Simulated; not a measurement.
An ordered 6-atom cell of Ga₂BSb₃ on the zincblende lattice (I-4m2), relaxed with r2SCAN. The symmetry is I-4m2 (No. 119, tetragonal); a = 4.105 Å, c = 17.794 Å in the conventional setting, 24.99 Å³ an atom. Around B lie 4 Sb at 2.40 Å; around Sb lie 2 B at 2.40 Å and 2 Ga at 2.61 Å; around Ga lie 4 Sb at 2.60–2.61 Å; around Sb lie 4 Ga at 2.60 Å.

```yaml
crystal:
  lattice:
    - [-2.05244, 2.05244, 8.89692]
    - [2.05244, -2.05244, 8.89692]
    - [2.05244, 2.05244, -8.89692]
  atoms:
    - { symbol: B, position: [0.00000, 0.00000, 0.00000] }
    - { symbol: Sb, position: [0.43007, 0.93007, 0.50000] }
    - { symbol: Ga, position: [0.33968, 0.33968, 0.00000] }
    - { symbol: Sb, position: [0.75000, 0.25000, 0.50000] }
    - { symbol: Ga, position: [0.66032, 0.66032, 0.00000] }
    - { symbol: Sb, position: [0.06993, 0.56993, 0.50000] }
```

3 runs of a plane-wave code on this cell differ in the functional (and in the settings that go with it). Levels are in eV from each run's valence top; v1 is the last filled band, c1 the first empty one.

Run A, mean stress -0.2 GPa (compression positive):

| point | v2 | v1 | c1 | c2 |
| --- | --- | --- | --- | --- |
| Γ | 0.00 | 0.00 | 0.49 | 0.99 |
| X | -3.35 | -3.35 | 0.99 | 1.47 |
| P | -3.47 | -3.43 | 1.28 | 1.83 |
| N | -1.20 | -1.06 | 0.79 | 2.06 |

Run B, mean stress 0.0 GPa (compression positive):

| point | v2 | v1 | c1 | c2 |
| --- | --- | --- | --- | --- |
| Γ | 0.00 | 0.00 | 0.11 | 0.62 |
| X | -3.24 | -3.23 | 0.67 | 1.18 |
| P | -3.35 | -3.32 | 0.95 | 1.54 |
| N | -1.17 | -1.04 | 0.41 | 1.64 |

Run C, mean stress +1.8 GPa (compression positive):

| point | v2 | v1 | c1 | c2 |
| --- | --- | --- | --- | --- |
| Γ | -0.07 | 0.00 | 0.00 | 0.45 |
| X | -3.08 | -3.07 | 0.48 | 0.96 |
| P | -3.19 | -3.16 | 0.74 | 1.31 |
| N | -1.10 | -0.98 | 0.21 | 1.37 |

**Question.** Match the runs to PBE, r2SCAN, HSE06.

**Answer.** A is HSE06, B is r2SCAN, C is PBE. In order of the gap: PBE 0, r2SCAN 0.11, HSE06 0.49 eV.

The calculation is spin-unpolarised, and the structure need not be a phase that has been made.

Spin-orbit coupling is left out, which matters wherever the heavy atoms make up the band edges.

The stress of a hybrid is loosely converged in these runs.

Gaps or overlaps of about a tenth of an eV are at the limit of these meshes: between the points read a gap can be smaller or closed.

Wall-clock times with 6 atoms in the input: PBE band structure, 17 s; r2SCAN single point, 26 s; PBE relaxation, 63 s; r2SCAN relaxation, 2 min; HSE06 single point, 8.4 min. They ran on 4 threads of Arm Neoverse V2. Launch command: `dft run input.yaml --threads 4 --pin off --max-ram 6451MiB --backend cpu --events-out ev --progress --plain --runs-dir out`. The times give a sense of scale, and aren't a controlled comparison. The hosts were shared with other jobs. The program was a development build.
